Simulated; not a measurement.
## ErAs (CsCl-type structure)

The computed numbers are results of PBE+U (U_eff = 6 eV on Er 4f), scalar-relativistic (collinear spin) in a plane-wave PAW code at 420 eV, 8×8×8 k-mesh, Gaussian smearing of 0.05 eV. The datasets are the program's generated set soft_2.

```
CELL_PARAMETERS angstrom
3.55015 0.00000 0.00000
0.00000 3.55015 0.00000
0.00000 0.00000 3.55015
ATOMIC_POSITIONS crystal
Er 0.00000 0.00000 0.00000
As 0.50000 0.50000 0.50000
```

The start was a prototype's sites filled with these elements. The Crystallography Open Database lists the compound in space group Fm-3m (rock salt), so this is a trial structure.

Magnetic state: ferromagnetic, site spin moments Er 2.96 μB.

Question: Which orbitals carry the states at the Fermi level, and how many states are there?

Answer: Within 0.1 eV of it: Er 5d 42 %, As 4p 33 %, Er 4f 21 % (shares among the projected shells; no valence p shell of Er is among them). The density of states at the Fermi level is about 0.67 states/eV per cell, averaged over 0.3 eV.

Density of states (tetrahedra, averaged over 0.4 eV; states/eV per cell of 2 atoms; energy in eV from the Fermi level):

```
E (eV)  DOS
 -5.65  0.0
 -5.25  0.2
 -4.85  0.4
 -4.45  0.6
 -4.05  1.3
 -3.65  2.0
 -3.25  1.2
 -2.85  1.2
 -2.45  1.1
 -2.05  1.1
 -1.65  1.0
 -1.25  1.1
 -0.85  1.4
 -0.45  1.8
 -0.05  0.8
  0.35  3.5
  0.75  6.4
  1.15  1.5
  1.55  0.7
  1.95  0.6
  2.35  1.6
  2.75  2.6
  3.15  1.9
  3.55  1.9
  3.95  1.5
  4.35  1.2
  4.75  1.3
  5.15  1.8
```

Formal charges Er³⁺, As³⁻ leave Er³⁺ with an open 4f¹¹ shell. The run still finds no gap: within 0.1 eV of the Fermi level the projected states are 42 % Er 5d, 33 % As 4p, 21 % Er 4f.

Hund's first rule gives Er³⁺ with 11 f electrons 3 unpaired spins, a spin moment of 3 μB; the run has 2.96 μB on Er (atomic spheres) and 11.11 f electrons on orthogonalised orbitals. The moment is close to the ion's, so in this run the shell is localised and nearly fully polarised. Without spin–orbit coupling the orbital moment, which adds to the spin in such a shell (free ion: L = 6 beside 2S = 3), is missing, so this isn't the moment that neutrons would see.

With a Hubbard U or exact exchange the result depends on the state in which the open shell ends, and a lower one can't be excluded. For elements this heavy, spin–orbit coupling would shift levels and gaps; it isn't included here. The order of the orbitals lowers the symmetry, along an axis that is one of several equivalent ones. Site moments are of spin, integrated over atomic spheres. The moments were started parallel, and the real magnetic order may be another.

The state of the open shells isn't shown to be the lowest, and forces and pressures are less sure for it.

The run behind this (2 atoms in its input, 2 SCF iterations) needed 20 s of wall time on 2 threads of Arm Neoverse V2, with a peak memory of 0.63 GiB. Command: `dft run input.yaml --threads 2 --pin off --max-ram 2662MiB --backend cpu --events-out ev --progress --plain --runs-dir out`. The host was shared, and the program was a development build.
